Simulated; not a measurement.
# YbAg (CsCl type): zero-pressure volume and bulk modulus with r²SCAN + D4

Aim: take the cell of YbAg (CsCl type) to zero pressure with r²SCAN + D4, then fit an equation of state.

Program: an electronic-structure code. Level of theory: DFT r²SCAN + D4, scalar-relativistic, plane waves, PAW. These are calculated values, not measurements.

**1. Starting point**

It takes space group Pm-3m (No. 221, cubic). Conventional cell: a = 3.679 Å, b = 3.679 Å, c = 3.679 Å, α = 90.00°, β = 90.00°, γ = 90.00°. Around Yb (site symmetry m-3m) lie 8 Ag at 3.19 Å. Ag (site symmetry m-3m) is surrounded by 8 Yb at 3.19 Å.

Structure file:

```xyz
2
Lattice="3.6787 0.0000 0.0000 0.0000 3.6787 0.0000 0.0000 0.0000 3.6787" Properties=species:S:1:pos:R:3 pbc="T T T"
Yb    0.0000    0.0000    0.0000
Ag    1.8393    1.8393    1.8393
```

An earlier run on this cell at PBE gave -0.24 GPa at 24.892 Å³/atom (8×8×8 mesh), a metal on this mesh.

**2. At the given cell**

Contents of input.yaml:

```yaml
crystal:
  lattice:
    - [3.6786991306, 0.0, 0.0]
    - [0.0, 3.6786991306, 0.0]
    - [0.0, 0.0, 3.6786991306]
  atoms:
    - { symbol: Yb, position: [0.0, 0.0, 0.0] }
    - { symbol: Ag, position: [0.5, 0.5, 0.5] }
basis:
  ecutwfc: 500
  ecutrho_ratio: 4
kpoints:
  mp_grid: { grid: [8, 8, 8] }
hamiltonian:
  xc: r2scan
  dispersion: d4
scf:
  occupations: { method: gaussian, width: 0.05 }
output:
  forces: true
  stress: true
  eigenvalues: true
```

Run with:

```console
$ dft run input.yaml --threads 4 --pin off --max-ram 6144MiB --backend cpu --events-out ev --progress --plain --runs-dir out
```

What it wrote, cut to the lines that bear on the results:

```text
Warning: RAYON_NUM_THREADS=4 ignored (pool sized by the plan → 4); use --threads N
[...]
Pseudopotentials: kind: paw
Pseudopotential: Yb, paw, valence charge 24, recommended cutoff 500 eV (meta_gga), Yb.paw
Pseudopotential: Ag, paw, valence charge 19, recommended cutoff 500 eV (meta_gga), Ag.paw
Functional definition: r2SCAN
[...]
Crystal: 2 atoms, lattice volume = 49.783 Å³
Basis set: ecut = 500 eV, 1237 PW (Γ), exchange–correlation on 108×108×108 points (64 copies of the dense FFT grid, shifted against one another)
Bands: 26, of which v1, the nominal top of the filled ones, is band 22 counted from 1 (21 counted from 0)
Symmetry: 48 space group operations
Space group: Pm-3m (ITA 221), of the structure as read, at distance tolerance 3.7e-5 Å
k-points: 35 of 512
[...]
SCF iter   1: F=—  HF=-21410.744579 eV  |F-HF|=—  |Δ(HF+E_count)|=         —  Δρ=3.59e-2  dr2=5.49e-1  dr2_τ=3.77e-3  ethr=1.77e-3  ⟨swp⟩=5.1  Hψ=4420  notcnv=0
[...]
SCF iter  14: F=-21410.669357 eV  HF=-21410.669357 eV  |F-HF|=4.28e-8  |Δ(HF+E_count)|=   3.78e-8  Δρ=7.81e-6  dr2=2.98e-8  dr2_τ=2.58e-10  ethr=2.33e-10  ⟨swp⟩=3.7  Hψ=3957  notcnv=0
[...]
SCF converged after 14 iterations
Free energy (F): -21410.669357 eV
[...]
E sigma→0 (E₀):  -21410.666824 eV
Entropy (-TS):   -0.005067 eV (-2.533 meV/atom)
Fermi energy:    13.595472 eV
[...]
--- Forces (eV/Å), atoms counted from 1 ---
  atom   1  Yb    -0.00000000    -0.00000000    -0.00000000
  atom   2  Ag     0.00000000     0.00000000     0.00000000
[...]
--- Stress (GPa, compression-positive) ---
       -2.761973      -0.000000       0.000000
       -0.000000      -2.761973       0.000000
        0.000000       0.000000      -2.761973
  P = ⅓ Tr σ = -2.7620 GPa (-27.620 kbar)
--- Band table (eV; the first three rows and the last of 35) ---
  k-point 0: bands = ["-81.3441", "-43.9276", "-43.9276", "-43.9276", "-39.5012", "-11.1623", "-11.1623", "-11.1623", "7.1435", "8.1561", "8.1561", "8.8573", "8.8573", "8.8573", "13.2888", "13.2888", "13.2888", "13.3002", "13.3258", "13.3258", "13.3258", "15.6416", "15.6416", "19.8418", [...]
[...]
```

Run time: 3.1 s. Hardware: 4 threads of Arm Neoverse V1, shared host; peak memory 0.46 GiB.

Result: volume 24.892 Å³/atom, pressure -2.76 GPa, a metal on this mesh.

**3. Stepping to 24.433 Å³/atom**

Edit input.yaml of step 2 so:

```diff
@@ -2,5 +2,5 @@
   lattice:
-    - [3.6786991306, 0.0, 0.0]
-    - [0.0, 3.6786991306, 0.0]
-    - [0.0, 0.0, 3.6786991306]
+    - [3.6559802965, 0.0, 0.0]
+    - [0.0, 3.6559802965, 0.0]
+    - [0.0, 0.0, 3.6559802965]
   atoms:
```

Run with:

```console
$ dft run input.yaml --threads 4 --pin off --max-ram 6144MiB --backend cpu --events-out ev --progress --plain --runs-dir out
```

What it wrote, cut to the lines that bear on the results:

```text
Warning: RAYON_NUM_THREADS=4 ignored (pool sized by the plan → 4); use --threads N
[...]
[... 4 set-up lines as earlier in the session ...]
[...]
Crystal: 2 atoms, lattice volume = 48.867 Å³
Basis set: ecut = 500 eV, 1237 PW (Γ), exchange–correlation on 108×108×108 points (64 copies of the dense FFT grid, shifted against one another)
Bands: 26, of which v1, the nominal top of the filled ones, is band 22 counted from 1 (21 counted from 0)
[... 2 set-up lines as earlier in the session ...]
k-points: 35 of 512
[...]
SCF iter   1: F=—  HF=-21410.755933 eV  |F-HF|=—  |Δ(HF+E_count)|=         —  Δρ=3.65e-2  dr2=5.55e-1  dr2_τ=4.10e-3  ethr=1.77e-3  ⟨swp⟩=5.1  Hψ=4553  notcnv=0
[...]
SCF iter  14: F=-21410.682895 eV  HF=-21410.682895 eV  |F-HF|=1.33e-8  |Δ(HF+E_count)|=   2.08e-8  Δρ=6.20e-6  dr2=2.13e-8  dr2_τ=1.07e-9  ethr=2.33e-10  ⟨swp⟩=6.8  Hψ=4756  notcnv=0
[...]
SCF converged after 14 iterations
Free energy (F): -21410.682895 eV
[...]
E sigma→0 (E₀):  -21410.680350 eV
Entropy (-TS):   -0.005090 eV (-2.545 meV/atom)
Fermi energy:    13.909633 eV
[...]
--- Forces (eV/Å), atoms counted from 1 ---
  atom   1  Yb    -0.00000000    -0.00000000    -0.00000000
  atom   2  Ag     0.00000000    -0.00000000    -0.00000000
[...]
--- Stress (GPa, compression-positive) ---
       -1.954941       0.000000       0.000000
       -0.000000      -1.954941       0.000000
        0.000000       0.000000      -1.954941
  P = ⅓ Tr σ = -1.9549 GPa (-19.549 kbar)
--- Band table (eV; the first three rows and the last of 35) ---
[... band rows left out ...]
[...]
```

It took 3 s on 4 threads of Arm Neoverse V1, shared host; peak memory 0.45 GiB.

Result: volume 24.433 Å³/atom, pressure -1.95 GPa, no gap.

**4. Stepping to 23.488 Å³/atom**

Edit input.yaml of step 3 so:

```diff
@@ -2,5 +2,5 @@
   lattice:
-    - [3.6559802965, 0.0, 0.0]
-    - [0.0, 3.6559802965, 0.0]
-    - [0.0, 0.0, 3.6559802965]
+    - [3.6081987836, 0.0, 0.0]
+    - [0.0, 3.6081987836, 0.0]
+    - [0.0, 0.0, 3.6081987836]
   atoms:
```

Run with:

```console
$ dft run input.yaml --threads 4 --pin off --max-ram 6144MiB --backend cpu --events-out ev --progress --plain --runs-dir out
```

What it wrote, cut to the lines that bear on the results:

```text
Warning: RAYON_NUM_THREADS=4 ignored (pool sized by the plan → 4); use --threads N
[...]
[... 4 set-up lines as earlier in the session ...]
[...]
Crystal: 2 atoms, lattice volume = 46.975 Å³
Basis set: ecut = 500 eV, 1213 PW (Γ), exchange–correlation on 108×108×108 points (64 copies of the dense FFT grid, shifted against one another)
Bands: 26, of which v1, the nominal top of the filled ones, is band 22 counted from 1 (21 counted from 0)
[... 1 set-up line as earlier in the session ...]
Space group: Pm-3m (ITA 221), of the structure as read, at distance tolerance 3.6e-5 Å
k-points: 35 of 512
[...]
SCF iter   1: F=—  HF=-21410.762796 eV  |F-HF|=—  |Δ(HF+E_count)|=         —  Δρ=3.76e-2  dr2=5.64e-1  dr2_τ=5.06e-3  ethr=1.77e-3  ⟨swp⟩=5.3  Hψ=4555  notcnv=0
[...]
SCF iter  14: F=-21410.694955 eV  HF=-21410.694955 eV  |F-HF|=1.62e-9  |Δ(HF+E_count)|=   1.49e-8  Δρ=1.86e-6  dr2=1.23e-9  dr2_τ=9.61e-11  ethr=2.33e-10  ⟨swp⟩=3.9  Hψ=3626  notcnv=0
[...]
SCF converged after 14 iterations
Free energy (F): -21410.694955 eV
[...]
E sigma→0 (E₀):  -21410.692150 eV
Entropy (-TS):   -0.005611 eV (-2.806 meV/atom)
Fermi energy:    14.594040 eV
[...]
--- Forces (eV/Å), atoms counted from 1 ---
  atom   1  Yb     0.00000000     0.00000000    -0.00000000
  atom   2  Ag     0.00000000     0.00000000     0.00000000
[...]
--- Stress (GPa, compression-positive) ---
       -0.033605      -0.000000       0.000000
       -0.000000      -0.033605       0.000000
        0.000000       0.000000      -0.033605
  P = ⅓ Tr σ = -0.0336 GPa (-0.336 kbar)
--- Band table (eV; the first three rows and the last of 35) ---
[... band rows left out ...]
[...]
```

Run time: 3.1 s. Hardware: 4 threads of Arm Neoverse V1, shared host; peak memory 0.45 GiB.

In short: volume 23.488 Å³/atom, pressure -0.03 GPa, a metal on this mesh.

**5. Volume × 0.98 of the new zero**

Edit input.yaml of step 4 so:

```diff
@@ -2,5 +2,5 @@
   lattice:
-    - [3.6081987836, 0.0, 0.0]
-    - [0.0, 3.6081987836, 0.0]
-    - [0.0, 0.0, 3.6081987836]
+    - [3.5839819547, 0.0, 0.0]
+    - [0.0, 3.5839819547, 0.0]
+    - [0.0, 0.0, 3.5839819547]
   atoms:
```

Run with:

```console
$ dft run input.yaml --threads 4 --pin off --max-ram 6144MiB --backend cpu --events-out ev --progress --plain --runs-dir out
```

What it wrote, cut to the lines that bear on the results:

```text
Warning: RAYON_NUM_THREADS=4 ignored (pool sized by the plan → 4); use --threads N
[...]
[... 4 set-up lines as earlier in the session ...]
[...]
Crystal: 2 atoms, lattice volume = 46.036 Å³
Basis set: ecut = 500 eV, 1189 PW (Γ), exchange–correlation on 108×108×108 points (64 copies of the dense FFT grid, shifted against one another)
Bands: 26, of which v1, the nominal top of the filled ones, is band 22 counted from 1 (21 counted from 0)
[... 2 set-up lines as earlier in the session ...]
k-points: 35 of 512
[...]
SCF iter   1: F=—  HF=-21410.755147 eV  |F-HF|=—  |Δ(HF+E_count)|=         —  Δρ=3.81e-2  dr2=5.66e-1  dr2_τ=5.69e-3  ethr=1.77e-3  ⟨swp⟩=5.0  Hψ=4599  notcnv=0
[...]
SCF iter  14: F=-21410.691987 eV  HF=-21410.691987 eV  |F-HF|=3.56e-8  |Δ(HF+E_count)|=   2.88e-9  Δρ=9.97e-6  dr2=4.14e-8  dr2_τ=2.07e-10  ethr=2.33e-10  ⟨swp⟩=7.4  Hψ=3938  notcnv=0
[...]
SCF converged after 14 iterations
Free energy (F): -21410.691987 eV
[...]
E sigma→0 (E₀):  -21410.689135 eV
Entropy (-TS):   -0.005704 eV (-2.852 meV/atom)
Fermi energy:    14.954712 eV
[...]
--- Forces (eV/Å), atoms counted from 1 ---
  atom   1  Yb    -0.00000000     0.00000000    -0.00000000
  atom   2  Ag     0.00000000     0.00000000    -0.00000000
[...]
--- Stress (GPa, compression-positive) ---
        1.067363       0.000000       0.000000
        0.000000       1.067363       0.000000
        0.000000       0.000000       1.067363
  P = ⅓ Tr σ = 1.0674 GPa (10.674 kbar)
--- Band table (eV; the first three rows and the last of 35) ---
[... band rows left out ...]
[...]
```

It took 2.7 s on 4 threads of Arm Neoverse V1, shared host; peak memory 0.46 GiB.

Result: volume 23.018 Å³/atom, pressure 1.07 GPa, no gap.

**6. Volume × 1.02 of the new zero**

Edit input.yaml of step 5 so:

```diff
@@ -2,5 +2,5 @@
   lattice:
-    - [3.5839819547, 0.0, 0.0]
-    - [0.0, 3.5839819547, 0.0]
-    - [0.0, 0.0, 3.5839819547]
+    - [3.6320948362, 0.0, 0.0]
+    - [0.0, 3.6320948362, 0.0]
+    - [0.0, 0.0, 3.6320948362]
   atoms:
```

Run with:

```console
$ dft run input.yaml --threads 4 --pin off --max-ram 6144MiB --backend cpu --events-out ev --progress --plain --runs-dir out
```

What it wrote, cut to the lines that bear on the results:

```text
Warning: RAYON_NUM_THREADS=4 ignored (pool sized by the plan → 4); use --threads N
[...]
[... 4 set-up lines as earlier in the session ...]
[...]
Crystal: 2 atoms, lattice volume = 47.915 Å³
Basis set: ecut = 500 eV, 1213 PW (Γ), exchange–correlation on 108×108×108 points (64 copies of the dense FFT grid, shifted against one another)
Bands: 26, of which v1, the nominal top of the filled ones, is band 22 counted from 1 (21 counted from 0)
[... 2 set-up lines as earlier in the session ...]
k-points: 35 of 512
[...]
SCF iter   1: F=—  HF=-21410.762120 eV  |F-HF|=—  |Δ(HF+E_count)|=         —  Δρ=3.71e-2  dr2=5.61e-1  dr2_τ=4.53e-3  ethr=1.77e-3  ⟨swp⟩=5.2  Hψ=4537  notcnv=0
[...]
SCF iter  14: F=-21410.691800 eV  HF=-21410.691800 eV  |F-HF|=5.27e-9  |Δ(HF+E_count)|=   1.15e-8  Δρ=1.60e-6  dr2=7.04e-10  dr2_τ=1.02e-10  ethr=1.29e-10  ⟨swp⟩=4.7  Hψ=3355  notcnv=0
[...]
SCF converged after 14 iterations
Free energy (F): -21410.691800 eV
[...]
E sigma→0 (E₀):  -21410.689157 eV
Entropy (-TS):   -0.005287 eV (-2.644 meV/atom)
Fermi energy:    14.247768 eV
[...]
--- Forces (eV/Å), atoms counted from 1 ---
  atom   1  Yb    -0.00000000    -0.00000000    -0.00000000
  atom   2  Ag     0.00000000     0.00000000     0.00000000
[...]
--- Stress (GPa, compression-positive) ---
       -1.030170      -0.000000       0.000000
       -0.000000      -1.030170       0.000000
        0.000000       0.000000      -1.030170
  P = ⅓ Tr σ = -1.0302 GPa (-10.302 kbar)
--- Band table (eV; the first three rows and the last of 35) ---
[... band rows left out ...]
[...]
```

Wall time 3.2 s (4 threads of Arm Neoverse V1, shared host); peak memory 0.45 GiB.

Read off: volume 23.958 Å³/atom, pressure -1.03 GPa, a metal on this mesh.

**7. Volume × 0.96 of the new zero**

Edit input.yaml of step 6 so:

```diff
@@ -2,5 +2,5 @@
   lattice:
-    - [3.6320948362, 0.0, 0.0]
-    - [0.0, 3.6320948362, 0.0]
-    - [0.0, 0.0, 3.6320948362]
+    - [3.5594333627, 0.0, 0.0]
+    - [0.0, 3.5594333627, 0.0]
+    - [0.0, 0.0, 3.5594333627]
   atoms:
```

Run with:

```console
$ dft run input.yaml --threads 4 --pin off --max-ram 6144MiB --backend cpu --events-out ev --progress --plain --runs-dir out
```

What it wrote, cut to the lines that bear on the results:

```text
Warning: RAYON_NUM_THREADS=4 ignored (pool sized by the plan → 4); use --threads N
[...]
[... 4 set-up lines as earlier in the session ...]
[...]
Crystal: 2 atoms, lattice volume = 45.096 Å³
Basis set: ecut = 500 eV, 1189 PW (Γ), exchange–correlation on 108×108×108 points (64 copies of the dense FFT grid, shifted against one another)
Bands: 26, of which v1, the nominal top of the filled ones, is band 22 counted from 1 (21 counted from 0)
[... 2 set-up lines as earlier in the session ...]
k-points: 35 of 512
[...]
SCF iter   1: F=—  HF=-21410.740787 eV  |F-HF|=—  |Δ(HF+E_count)|=         —  Δρ=3.84e-2  dr2=5.64e-1  dr2_τ=6.46e-3  ethr=1.77e-3  ⟨swp⟩=5.1  Hψ=4555  notcnv=0
[...]
SCF iter  12: F=-21410.682134 eV  HF=-21410.682134 eV  |F-HF|=7.61e-9  |Δ(HF+E_count)|=   7.66e-8  Δρ=2.94e-6  dr2=3.00e-9  dr2_τ=1.29e-10  ethr=2.33e-10  ⟨swp⟩=7.0  Hψ=4712  notcnv=0
[...]
SCF converged after 12 iterations
Free energy (F): -21410.682134 eV
[...]
E sigma→0 (E₀):  -21410.679417 eV
Entropy (-TS):   -0.005435 eV (-2.718 meV/atom)
Fermi energy:    15.332723 eV
[...]
--- Forces (eV/Å), atoms counted from 1 ---
  atom   1  Yb    -0.00000000     0.00000000    -0.00000000
  atom   2  Ag     0.00000000    -0.00000000     0.00000000
[...]
--- Stress (GPa, compression-positive) ---
        2.320442       0.000000       0.000000
        0.000000       2.320442       0.000000
        0.000000       0.000000       2.320442
  P = ⅓ Tr σ = 2.3204 GPa (23.204 kbar)
--- Band table (eV; the first three rows and the last of 35) ---
[... band rows left out ...]
[...]
```

It took 2.6 s on 4 threads of Arm Neoverse V1, shared host; peak memory 0.45 GiB.

Read off: volume 22.548 Å³/atom, pressure 2.32 GPa, a metal on this mesh.

**8. Volume × 1.04 of the new zero**

Edit input.yaml of step 7 so:

```diff
@@ -2,5 +2,5 @@
   lattice:
-    - [3.5594333627, 0.0, 0.0]
-    - [0.0, 3.5594333627, 0.0]
-    - [0.0, 0.0, 3.5594333627]
+    - [3.6556805285, 0.0, 0.0]
+    - [0.0, 3.6556805285, 0.0]
+    - [0.0, 0.0, 3.6556805285]
   atoms:
```

Run with:

```console
$ dft run input.yaml --threads 4 --pin off --max-ram 6144MiB --backend cpu --events-out ev --progress --plain --runs-dir out
```

What it wrote, cut to the lines that bear on the results:

```text
Warning: RAYON_NUM_THREADS=4 ignored (pool sized by the plan → 4); use --threads N
[...]
[... 4 set-up lines as earlier in the session ...]
[...]
Crystal: 2 atoms, lattice volume = 48.855 Å³
Basis set: ecut = 500 eV, 1237 PW (Γ), exchange–correlation on 108×108×108 points (64 copies of the dense FFT grid, shifted against one another)
Bands: 26, of which v1, the nominal top of the filled ones, is band 22 counted from 1 (21 counted from 0)
[... 2 set-up lines as earlier in the session ...]
k-points: 35 of 512
[...]
SCF iter   1: F=—  HF=-21410.756060 eV  |F-HF|=—  |Δ(HF+E_count)|=         —  Δρ=3.65e-2  dr2=5.55e-1  dr2_τ=4.10e-3  ethr=1.77e-3  ⟨swp⟩=5.1  Hψ=4553  notcnv=0
[...]
SCF iter  14: F=-21410.683044 eV  HF=-21410.683044 eV  |F-HF|=1.51e-8  |Δ(HF+E_count)|=   2.07e-8  Δρ=6.43e-6  dr2=2.32e-8  dr2_τ=1.11e-9  ethr=2.33e-10  ⟨swp⟩=6.7  Hψ=4725  notcnv=0
[...]
SCF converged after 14 iterations
Free energy (F): -21410.683044 eV
[...]
E sigma→0 (E₀):  -21410.680499 eV
Entropy (-TS):   -0.005091 eV (-2.545 meV/atom)
Fermi energy:    13.913832 eV
[...]
--- Forces (eV/Å), atoms counted from 1 ---
  atom   1  Yb    -0.00000000    -0.00000000    -0.00000000
  atom   2  Ag     0.00000000     0.00000000     0.00000000
[...]
--- Stress (GPa, compression-positive) ---
       -1.943809       0.000000       0.000000
        0.000000      -1.943809       0.000000
       -0.000000       0.000000      -1.943809
  P = ⅓ Tr σ = -1.9438 GPa (-19.438 kbar)
--- Band table (eV; the first three rows and the last of 35) ---
[... band rows left out ...]
[...]
```

Wall time 3 s (4 threads of Arm Neoverse V1, shared host); peak memory 0.45 GiB.

Result: volume 24.427 Å³/atom, pressure -1.94 GPa, metallic.

**9. Energy and pressure against volume**

Energies have the smearing extrapolated to zero and count from the lowest point.

```csv
volume (Å³/atom),energy (meV/atom),pressure (GPa)
22.548,6.37,2.32
23.018,1.51,1.07
23.488,0.00,-0.03
23.958,1.50,-1.03
24.427,5.83,-1.94
```

volume (Å³/atom), energy (meV/atom) and a bar:
```
    22.55        6.4 ##############################
    23.02        1.5 #######
    23.49        0.0 
    23.96        1.5 #######
    24.43        5.8 ###########################
```

**10. What came out**

```
         quantity           value
               V0  23.482 Å³/atom
               B0          52 GPa
  gap on the mesh    none (metal)
dispersion energy   -117 meV/atom
      time in all            21 s
```

r²SCAN + D4 puts the minimum at 23.48 Å³/atom, -5.7 % from the cell given, which stood at -0.2 GPa under PBE, with a bulk modulus of 52 GPa. Spin polarisation wasn't allowed in this run. No U acts on the 4f shell, so its levels can lie too near the Fermi level. Spin–orbit coupling is left out, though the cell holds Yb; it splits the 4f levels.
